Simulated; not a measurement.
Method: DFT PBE, scalar-relativistic, plane waves, PAW. All cells share a 420 eV cutoff and Γ-centred k meshes spaced at most about 0.3 Å⁻¹ (about 0.25 or finer for metals, 2π included). No spin polarisation.

Each guess is relaxed in cell and atoms at zero pressure, on a coarse mesh first where it starts far from rest and then on a converged one. The steps can't lower the symmetry of the start, but it can rise. Energies are static (0 K, no zero-point motion).

Two unrelaxed guesses for Si2GeC3:

Guess 1.

```
CELL_PARAMETERS angstrom
5.18639 0.00000 0.00000
-2.59320 4.49155 0.00000
0.00000 0.00000 3.82403
ATOMIC_POSITIONS crystal
Si 0.66667 0.33333 0.00000
Si 0.33333 0.66667 0.00000
Ge 0.00000 0.00000 0.00000
C 0.50000 0.50000 0.50000
C 0.50000 0.00000 0.50000
C 0.00000 0.50000 0.50000
```

Guess 2.

```
CELL_PARAMETERS angstrom
3.62416 0.00000 0.00000
-1.81208 3.13861 0.00000
0.00000 0.00000 5.31967
ATOMIC_POSITIONS crystal
Si 0.33333 0.66667 0.50000
Si 0.66667 0.33333 0.50000
Ge 0.00000 0.00000 0.00000
C 0.50000 0.00000 0.50000
C 0.00000 0.50000 0.50000
C 0.50000 0.50000 0.50000
```

Task: Which guess leads to the lower structure, and by how much?

Result: Guess 1 ends lower, by 26 meV/atom. Guess 1: P6/mmm at 14.8 Å³/atom → P6/mmm at 11.0 Å³/atom; Guess 2: P6/mmm at 10.1 Å³/atom → P6/mmm at 14.7 Å³/atom. The shortest distance is 2.04 Å (Si–C) in the end of guess 1 and 1.75 Å (Si–C) in the end of guess 2. End of guess 1. Conventional cell: a = 5.299 Å, c = 2.705 Å. Si is surrounded by 6 C at 2.04 Å, 2 Si at 2.70 Å, 3 Ge at 3.06 Å and 3 Si at 3.06 Å; Ge has 2 Ge at 2.70 Å, 12 C at 2.97 Å and 6 Si at 3.06 Å; around C lie 4 Si at 2.04 Å, 6 C at 2.65–2.70 Å and 4 Ge at 2.97 Å. End of guess 2. Conventional cell: a = 6.071 Å, c = 2.766 Å. Si is surrounded by 3 C at 1.75 Å; Ge has 2 Ge at 2.77 Å; around C lie 2 Si at 1.75 Å.

Ends held by symmetry can be saddle points. Neither end is the lowest form computed: that has Si and Ge ordered on wurtzite sites, space group Cmc2_1 (No. 36) and lies 1.48 eV/atom below the better end. Even the lowest of the cells shown lies +1.49 eV/atom against the elements. The k mesh leaves some 4 meV/atom of noise in the energy of each metallic cell. Some structure types and database cells were kept out of the candidates from the start, so a known form may be missing.
